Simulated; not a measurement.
# LaPb3 (AuCu3 type): equation of state

One table from this session's results is given with a row withheld; the runs are named, their logs left out.

Computed with an electronic-structure code (DFT PBE, scalar-relativistic, plane waves, PAW, unless a step's input says otherwise).

1 further run of the same task is left out (it didn't finish).

## The structure to begin with

Symmetry: Pm-3m, No. 221, cubic system. Conventional cell: a = 4.978 Å, b = 4.978 Å, c = 4.978 Å, α = 90.00°, β = 90.00°, γ = 90.00°. La (site symmetry m-3m) has 12 Pb at 3.52 Å as nearest neighbours. Pb (site symmetry 4/mmm) has 4 La at 3.52 Å and 8 Pb at 3.52 Å as nearest neighbours.

Coordinates:

```cif
data_structure
_symmetry_space_group_name_H-M 'Pm-3m'
_symmetry_Int_Tables_number 221
_cell_length_a 4.9785
_cell_length_b 4.9785
_cell_length_c 4.9785
_cell_angle_alpha 90.000
_cell_angle_beta 90.000
_cell_angle_gamma 90.000
_cell_volume 123.39
loop_
_atom_site_label
_atom_site_type_symbol
_atom_site_symmetry_multiplicity
_atom_site_Wyckoff_symbol
_atom_site_fract_x
_atom_site_fract_y
_atom_site_fract_z
_atom_site_occupancy
La1 La 1 a 0.00000 0.00000 0.00000 1
Pb1 Pb 3 c 0.00000 0.50000 0.50000 1
```

An earlier run at PBE left this cell at 30.848 Å³/atom and 0.00 GPa (8×8×8 mesh).

Volume factors to run: 0.980, 1.020, 0.960, 1.040, 1.070, 1.100, 0.945.

Set-up of the first run:

input.yaml

```yaml
crystal:
  lattice:
    - [4.9450501183, 0.0, 0.0]
    - [0.0, 4.9450501183, 0.0]
    - [0.0, 0.0, 4.9450501183]
  atoms:
    - { symbol: La, position: [0.0, 0.0, 0.0] }
    - { symbol: Pb, position: [0.0, 0.5, 0.5] }
    - { symbol: Pb, position: [0.5, 0.5, 0.0] }
    - { symbol: Pb, position: [0.5, 0.0, 0.5] }
basis:
  ecutwfc: 420
  ecutrho_ratio: 4
kpoints:
  mp_grid: { grid: [8, 8, 8] }
hamiltonian:
  xc: pbe
scf:
  occupations: { method: gaussian, width: 0.05 }
output:
  forces: true
  stress: true
  eigenvalues: true
```

Run with:

```sh
dft run input.yaml --threads 4 --pin off --max-ram 7168MiB --backend cpu --events-out ev --progress --plain --runs-dir out
```

Steps of the session up to this table: Scaling the volume by 0.980; Volume × 1.020; At 0.960 of the relaxed volume; At 1.040 of the relaxed volume; Scaling the volume by 1.070; At 1.100 of the relaxed volume; At 0.945 of the relaxed volume.

One table of the session follows, with a row left open; its other results are not shown here.

It belongs to the step «Energy and pressure against volume». 

| volume (Å³/atom) | energy (meV/atom) | pressure (GPa) |
| --- | --- | --- |
| 29.151 | 15.29 | 3.04 |
| 29.614 | 7.85 | 2.12 |
| 30.231 | 1.89 | 1.00 |
| 30.848 | 0.00 | 0.00 |
| 31.465 | 1.76 | -0.89 |
| 32.082 | 6.78 | -1.69 |
| 33.007 | ? | ? |
| 33.933 | 38.17 | -3.62 |

Estimate the missing values for volume (Å³/atom) = 33.007.

Worked estimate for «energy (meV/atom)». A straight line through the neighbours (32.082, 6.78) and (33.933, 38.17) gives 6.78 + (38.17 − 6.78) × (33.007 − 32.082) / (33.933 − 32.082) = 22.47; a parabola fitted to 3 rows on both sides gives 19.40.

**Answer.** energy (meV/atom): 19.70; pressure (GPa): -2.74. In «energy (meV/atom)» the line misses by +2.77 and the parabola by -0.30.

Cost: 8 of the runs behind this (PBE single point; inputs of 4 atoms) needed 1.8 to 12 s of wall time each (median 2 s), on 4 threads of Intel Xeon Platinum 8488C (Sapphire Rapids). The hosts were shared with other jobs. The program was a development build.
